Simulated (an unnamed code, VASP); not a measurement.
MgO in VASP and in the unnamed code

```
Mg O
1.0
     2.62343    0.00000    0.00000
     0.00000    2.62343    0.00000
     0.00000    0.00000    2.62343
Mg O
1 1
Direct
  0.00000 0.00000 0.00000
  0.50000 0.50000 0.50000
```

The cell was built by a generator and needn't be a form met in nature.

Alike in both runs: functional r2SCAN; k mesh 10 × 10 × 10; occupations gaussian, width 0.02 eV; no spin polarisation.

The unnamed code relaxed the structure, and its values are those at the end. VASP's run is a single point on that final structure, the one shown.

|  | VASP | unnamed code |
| --- | --- | --- |
| version | VASP 6.6.1 | unnamed code |
| potentials or method | VASP PAW PBE potentials, release 64 (Mg, O) | scalar-relativistic, plane waves, PAW |
| plane-wave cutoff (eV) | 520 | 500 |
| valence electrons in the cell | 8 | 16 |

The unnamed code gave:

```
gap on the k mesh at the Fermi level (eV) : 3.49
least direct gap on the mesh (eV)         : 4.54
pressure (GPa)                            : 0.0
```

Problem. Estimate VASP's values.

Solution. gap on the k mesh at the Fermi level (eV): 3.45; least direct gap on the mesh (eV): 4.51; pressure (GPa): -1.2.

The two sets of potentials don't hold the same shells in valence.

Caveats: the PAW data sets were made with another functional, which shifts forces and pressure a little (VASP). A k mesh can miss the band edges. r2SCAN opens gaps a little over a GGA but as a rule still falls short of measured ones.

Run times:

|  | VASP | unnamed code |
| --- | --- | --- |
| wall time | not given | 5.6 s |
| run on | 1 core | 1 thread |
| processor | Intel Xeon Platinum 8559C (Emerald Rapids) | Intel Xeon 6975P-C (Granite Rapids) |
| launch command | `mpirun -np 1 vasp_std > vasp.out` | `dft run input.yaml --threads 1 --pin off --max-ram 2560MiB --backend cpu --events-out ev --progress --plain --runs-dir out` |

Each run was timed once on a shared host, so it is rough. The unnamed code's time covers its whole relaxation, of 5 steps. The unnamed code was a development build. These times show the scale of the cost.
